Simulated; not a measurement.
## Field gradients at the nuclei in SiO2

The cell is a Materials Project structure (computed, not necessarily an observed phase) whose atoms were relaxed with PBE, the cell held.

```yaml
crystal:
  lattice:
    - [4.91497, 0.00000, 0.00000]
    - [-2.45748, 4.25649, 0.00000]
    - [0.00000, 0.00000, 5.43130]
  atoms:
    - { symbol: Si, position: [0.53344, 0.53344, 0.00000] }
    - { symbol: Si, position: [0.00000, 0.46656, 0.66667] }
    - { symbol: Si, position: [0.46656, 0.00000, 0.33333] }
    - { symbol: O, position: [0.27334, 0.41030, 0.78042] }
    - { symbol: O, position: [0.58970, 0.86304, 0.11375] }
    - { symbol: O, position: [0.13696, 0.72666, 0.44709] }
    - { symbol: O, position: [0.41030, 0.27334, 0.21958] }
    - { symbol: O, position: [0.72666, 0.13696, 0.55291] }
    - { symbol: O, position: [0.86304, 0.58970, 0.88625] }
```

Sites (sets of like atoms) are named by element and the number of their first atom in this list.

The numbers come from a DFT calculation (r2SCAN, plane waves and PAW, scalar-relativistic, 500 eV cutoff, Γ-centred 6×6×5 k-points, Fermi–Dirac smearing 0.01 eV).

C_Q = eQV_zz/h, which is 24.18 MHz for Q = 1 b and V_zz = 10²¹ V/m²; η = (V_xx − V_yy)/V_zz. Directions are in the Cartesian axes of the cell vectors above, for the atom listed; none is given where the gradient is under 0.02 or η is above 0.95.

(1) What field gradients does the calculation give at each kind of site?

## Answers

(1) 

```
site  first atom                      first shell  V_zz (10²¹ V/m²)     η  direction of V_zz (x, y, z)
  Si           1               4 O at 1.62–1.63 Å              0.67  0.51               0.50 0.87 0.00
   O           4  2 Si at 1.62–1.63 Å, angle 141°              9.25  0.24               0.80 0.09 0.60
```

At O V_zz runs parallel to the line that joins its two neighbours (within 1°).

The largest force is 0.3 eV/Å, so the atoms aren't at the calculated equilibrium and relaxing them would move these values.

Timing: the run behind this (9 atoms in its input) took 39 s of wall time on one thread of Arm Neoverse V1, with a peak memory of 0.54 GiB. Command: `dft run input.yaml --threads 1 --pin off --max-ram 3072MiB --backend cpu --events-out ev --progress --plain --runs-dir out`. The host was shared, so the time is rough. The program was a development build.
